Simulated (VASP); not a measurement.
Crystal: ZnO.

```
Zn O
1.0
     2.68821    0.00000    0.00000
     0.00000    2.68821    0.00000
     0.00000    0.00000    2.68821
Zn O
1 1
Cartesian
  0.0000 0.0000 0.0000
  1.3441 1.3441 1.3441
```

The cell was built by a generator and needn't be a form met in nature.

```yaml
Program: VASP 6.6.1
Task: single point
Functional: PBE
Potentials_or_basis: VASP PAW PBE potentials, release 64 (Zn, O)
Cutoff: 520 eV
k_mesh: 10 × 10 × 10
Occupations: fermi-dirac, width 0.05 eV
Spin: no spin polarisation
```

On this cell: pressure 0.6 GPa; largest force zero by symmetry; band gap on the k mesh none (metal or under the smearing width).

The same run follows on a disturbed copy (atoms moved at random, drawn with an rms of 0.05 Å):

```xyz
2
Lattice="2.6882 0.0000 0.0000 0.0000 2.6882 0.0000 0.0000 0.0000 2.6882" Properties=species:S:1:pos:R:3 pbc="T T T"
Zn    0.0422    0.0222    0.0439
O     1.3756    1.3655    1.3741
```

Question: What does the disturbed cell give?

Answer: The energy (extrapolated to zero smearing) moves by -0.0 meV/atom; pressure 0.6 GPa; largest force 0.012 eV/Å; band gap on the k mesh none (metal or under the smearing width).

Forces in eV/Å, atoms in the order of the input:
```
Zn   0.007  0.000  0.009
O   -0.007  0.000 -0.009
```

Cost: of two timed runs behind this (PBE single point; inputs of 2 atoms), the shorter took 12 s of wall time and the longer 1.8 min, on one MPI rank of Intel Xeon Platinum 8488C (Sapphire Rapids). Launch command: `mpirun -np 1 vasp_std > vasp.out`. The hosts were shared with other jobs.
